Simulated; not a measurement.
Relaxed free-standing sheet of LaBrCl:

```
CELL_PARAMETERS angstrom
4.03954 0.00000 0.00000
-2.01977 3.49834 0.00000
0.00000 0.00000 32.00000
ATOMIC_POSITIONS crystal
La 0.00000 0.00000 0.50223
Cl 0.33333 0.66667 0.55665
Br 0.33333 0.66667 0.44112
```

The calculation used DFT PBE+D3(BJ), scalar-relativistic, plane waves, PAW. Cutoff 420 eV; k points 9×9×1 on the computed 3-atom cell (Γ-centred); Gaussian smearing, width 0.02 eV; collinear spin with starting moments 0.4 0.0 0.0 μB. No periodic images along c.

For the sheet, the band gap on the sampled k points is 0.65 eV and the least direct gap is 0.97 eV. The ionisation potential from the Kohn-Sham band edge is 4.17 eV (top face), 4.21 eV (bottom face) and the electron affinity from the Kohn-Sham band edge is 3.52 eV (top face), 3.55 eV (bottom face). The nature of the gap is between opposite spins; within one spin it is 0.97 eV (up) and 4.34 eV (down) at most and the moment is 1.00 μB per cell. The bader charges (e) is La1 1.42, Cl2 -0.74, Br3 -0.68.

The state reached may not be the lowest one. Spin-orbit coupling is left out, which matters for the bands of heavy elements. Empty f levels come out too low without a Hubbard U and can form the conduction band's edge or flat bands above it. The sheet is a generated trial structure of the 1H type, which may not exist. Gaps are read on the k points sampled, so a band crossing between them can be missed.

Time and hardware: a run of the PBE+D3(BJ) single point behind this (3 atoms in its input) took 64 s of wall time on 4 threads of Arm Neoverse N1, with a peak memory of 0.92 GiB. Command: `dft run input.yaml --threads 4 --pin off --max-ram 7168MiB --backend cpu --events-out ev --progress --plain --runs-dir out`. The host was shared with other jobs. The program was a development build.
